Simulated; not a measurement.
# Run, CuS

Input file of the program:

```yaml
crystal:
  lattice:
    - [10.26905226, 0.0, 0.0]
    - [0.0, 3.67399796, 0.0]
    - [0.0, 0.0, 3.8481733]
  atoms:
    - { symbol: Cu, position: [0.122, 0.25, 0.0981] }
    - { symbol: Cu, position: [0.378, 0.75, 0.5981] }
    - { symbol: Cu, position: [0.622, 0.25, 0.4019] }
    - { symbol: Cu, position: [0.878, 0.75, 0.9019] }
    - { symbol: S, position: [0.8507, 0.25, 0.479] }
    - { symbol: S, position: [0.6493, 0.75, 0.979] }
    - { symbol: S, position: [0.3507, 0.25, 0.021] }
    - { symbol: S, position: [0.1493, 0.75, 0.521] }
  symmetry: { tolerance: 0.0003 }
kpoints:
  mp_grid: { grid: [4, 9, 9], shift: [0, 0, 0] }
  band_path:
    path:
      - [0.0, 0.0, 0.0]
      - [0.5, 0.0, 0.0]
      - [0.5, 0.5, 0.0]
      - [0.0, 0.5, 0.0]
      - [0.0, 0.0, 0.0]
      - [0.0, 0.0, 0.5]
      - [0.5, 0.0, 0.5]
      - [0.5, 0.5, 0.5]
      - [0.0, 0.5, 0.5]
      - [0.0, 0.0, 0.5]
      - [0.5, 0.0, 0.0]
    npoints: 6
magnetization:
  spin_polarized: false
scf:
  occupations: { method: fermi_dirac }
  lower_state_search: "off"
  max_iter: 200
hamiltonian:
  pseudopotentials: { kind: paw }
  xc: pbe
basis:
  ecutwfc: 420
  fft_grid_basis: typed
output:
  forces: true
  stress: true
  eigenvalues: true
  bader: true
  populations: true
  elf: true
  write_potential: true
  volumetric_format: npy
  dos:
    e_range: [-12, 8]
    de: 0.05
    projected: { site_lists: { Cu: [Cu], S: [S] } }
checkpoint:
  read: saved_state
```

The run starts from an earlier solution of this cell. 

Output (shortened):

```
SCF iter   1: F=—  Δρ=7.29e-4  dr2=6.37e-4
SCF iter   2: F=—  Δρ=4.63e-4  dr2=2.97e-4
SCF iter   3: F=—  Δρ=1.06e-4  dr2=2.52e-5
SCF iter   4: F=—  Δρ=7.29e-5  dr2=6.81e-6
SCF iter   5: F=—  Δρ=2.03e-5  dr2=8.85e-7
SCF iter   6: F=-30107.0054 eV  Δρ=5.62e-6  dr2=7.92e-8
Free energy (F): -30107.0054 eV
Harris-Foulkes:  -30107.0054 eV  (|F-HF|=1.74e-9)
Internal energy: -30106.7552 eV  (E = F + TS)
E sigma→0 (E₀):  -30106.8803 eV
Entropy (-TS):   -0.2503 eV (-31.283 meV/atom)
Fermi energy:    7.9790 eV
--- Stress (GPa, compression-positive) ---
       -7.9634       0.0000       0.0000
        0.0000      -9.8802       0.0000
        0.0000       0.0000     -12.1234
  P = ⅓ Tr σ = -9.9890 GPa (-99.890 kbar)
--- Löwdin populations: 8 sites ---
  site symbol       q [e]
     0     Cu     18.3083
     1     Cu     18.3083
     2     Cu     18.3083
     3     Cu     18.3083
     4      S      6.5446
     5      S      6.5446
     6      S      6.5446
     7      S      6.5446
  spilling = 0.0059 (of n_electrons = 100.0000)
--- Bader charges: 8 sites ---
  site symbol  charge [e]  shift [e]
     0     Cu      0.5778     0.0017
     1     Cu      0.5778     0.0017
     2     Cu      0.5778     0.0017
     3     Cu      0.5777     0.0017
     4      S     -0.5777     0.0017
     5      S     -0.5778     0.0017
     6      S     -0.5778     0.0017
     7      S     -0.5778     0.0017
```

Absolute energies hang on the potentials; compare differences alone.

Origin: a known structure type with other elements, at an estimated volume, so it need not be a known compound. Caveats: many states at the Fermi level without spin polarisation, so a magnetic state may lie lower.

Run time: the run behind this (8 atoms in its input) took 2.2 min of wall time on one thread (processor not recorded). The program was a development build.
